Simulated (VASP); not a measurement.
## A VASP 6.6.1 single-point calculation on Mg$_{2}$Sn

INCAR

```
ISIF = 2
LWAVE = .FALSE.
EDIFF = 1E-7
NBANDS = 16
NSW = 0
IBRION = -1
SIGMA = 0.02
ENCUT = 520
NELM = 53
PREC = Accurate
ISMEAR = -1
LCHARG = .FALSE.
GGA = RE
LASPH = .TRUE.
LREAL = .FALSE.
```

KPOINTS

```
KPOINTS created by Atomic Simulation Environment
0
Gamma
6 6 6
0 0 0
```

POSCAR

```
Sn Mg
 1.0000000000000000
     0.1351974113000000    3.3799352820999999    3.3799352820999999
     3.3799352820999999    0.1351974113000000    3.3799352820999999
     3.3799352820999999    3.3799352820999999    0.1351974113000000
 Sn  Mg
   1   2
Cartesian
 -0.0000000000000000  0.0000000000000000 -0.0000000000000000
  1.7032737267218507  1.7032737267218510  1.7032737267218510
  5.1917942487781508  5.1917942487781508  5.1917942487781499
```

The recommended PBE PAW datasets give the neutral cell 18 valence electrons.

Command

```
mpirun -np 1 vasp_std
```

Problem. Predict the outcome of this run.

Solution. It converged. Results: gap between bands v and c on the k mesh -0.38 eV (bands overlap: a metal); least direct gap on the k mesh 1.14 eV; pressure 5.3 GPa; largest force 0.04 eV/Å. Band v is the last that the valence electrons fill when counted band by band, and c is the next.

OSZICAR

```
N       E                     dE             d eps       ncg     rms          rms(c)
DAV:   1     0.961582198784E+02    0.96158E+02   -0.84206E+03  1024   0.119E+03
DAV:   2     0.855494075920E+00   -0.95303E+02   -0.92770E+02  1080   0.304E+02
DAV:   3    -0.670626034509E+01   -0.75618E+01   -0.75367E+01  1392   0.755E+01
DAV:   4    -0.689578845119E+01   -0.18953E+00   -0.18951E+00  1176   0.128E+01
DAV:   5    -0.690366524246E+01   -0.78768E-02   -0.78767E-02  1576   0.237E+00    0.343E+00
DAV:   6    -0.669150417213E+01    0.21216E+00   -0.19193E-01  1304   0.190E+00    0.195E+00
DAV:   7    -0.663719813832E+01    0.54306E-01   -0.17414E-01  1272   0.260E+00    0.511E-01
DAV:   8    -0.663986585897E+01   -0.26677E-02   -0.14269E-02  1328   0.137E+00    0.198E-01
DAV:   9    -0.664022453614E+01   -0.35868E-03   -0.83208E-04  1112   0.323E-01    0.372E-02
DAV:  10    -0.664027430436E+01   -0.49768E-04   -0.48563E-05  1328   0.496E-02    0.106E-02
DAV:  11    -0.664029054922E+01   -0.16245E-04   -0.18893E-05  1096   0.210E-02    0.626E-03
DAV:  12    -0.664029452272E+01   -0.39735E-05   -0.74188E-06  1096   0.141E-02    0.278E-03
DAV:  13    -0.664029464066E+01   -0.11794E-06   -0.25132E-07  1304   0.287E-03    0.563E-04
DAV:  14    -0.664029468012E+01   -0.39458E-07   -0.20007E-08   792   0.996E-04
   1 F= -.66402947E+01 E0= -.66400652E+01  d E =-.458994E-03
```

On sound settings PBE gives a gap of -0.42 eV on its mesh and a pressure of 4.2 GPa for the intended cell.

Time and hardware: the VASP run behind this (3 atoms in its input) took 27 s of wall time on one MPI rank of Intel Xeon Platinum 8488C. The host was shared with other jobs.
